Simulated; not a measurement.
Theory: DFT PBE, scalar-relativistic, plane waves, PAW. The final run on the 5-atom cell used 420 eV, a Γ-centred 6×6×6 mesh, 0.02 eV smearing and no spin polarisation.

Formation energies are uncorrected and count from the elements' standard states at the same level.

Question: Give a relaxed trial structure of a trigonal semiconductor that holds S and 1 more element, with a gap near 2.1 eV, a formation energy near −1.34 eV/atom and about 52 Å³ per atom, in a cell of 5 atoms.

Answer: La2S3, space group R-3m (No. 166). La has 3 S at 2.64 Å; around S lie 2 La at 2.64 Å.

```
CELL_PARAMETERS angstrom
4.28042 2.47130 4.08583
-4.28042 2.47130 4.08583
0.00000 -4.94260 4.08583
ATOMIC_POSITIONS crystal
La 0.75863 0.75863 0.75863
La 0.24137 0.24137 0.24137
S 0.00000 0.50000 0.00000
S 0.00000 0.00000 0.50000
S 0.50000 0.00000 0.00000
```

- Volume per atom: 51.9 Å³
- Density: 2.4 g/cm³
- Energy over the elements: −1.341 eV/atom
- Gap on the 6×6×6 mesh of the 5-atom cell: 2.08 eV

The structure comes from a generated guess, relaxed at this level; another structure or a mixture of phases may lie lower. Other answers may fit too; this one was computed.

Weakly bound directions are ill-defined at this level, which has no dispersion term. Kohn–Sham gaps at this level usually fall short of measured ones. The reference form of S is held partly by dispersion forces, which this level lacks. A structure relaxed within its symmetry needn't be a true minimum.

Wall times with 5 atoms in the input, where recorded: PBE single point, 2.6 s; PBE cell relaxation (3 runs), 29 s to 2.2 min each. They ran on one thread of Arm Neoverse V2. Launch command: `dft run input.yaml --threads 1 --pin off --max-ram 2048MiB --backend cpu --events-out ev --progress --plain --runs-dir out`. The times give a sense of scale, and aren't a controlled comparison. The hosts were shared with other jobs. The program was a development build.
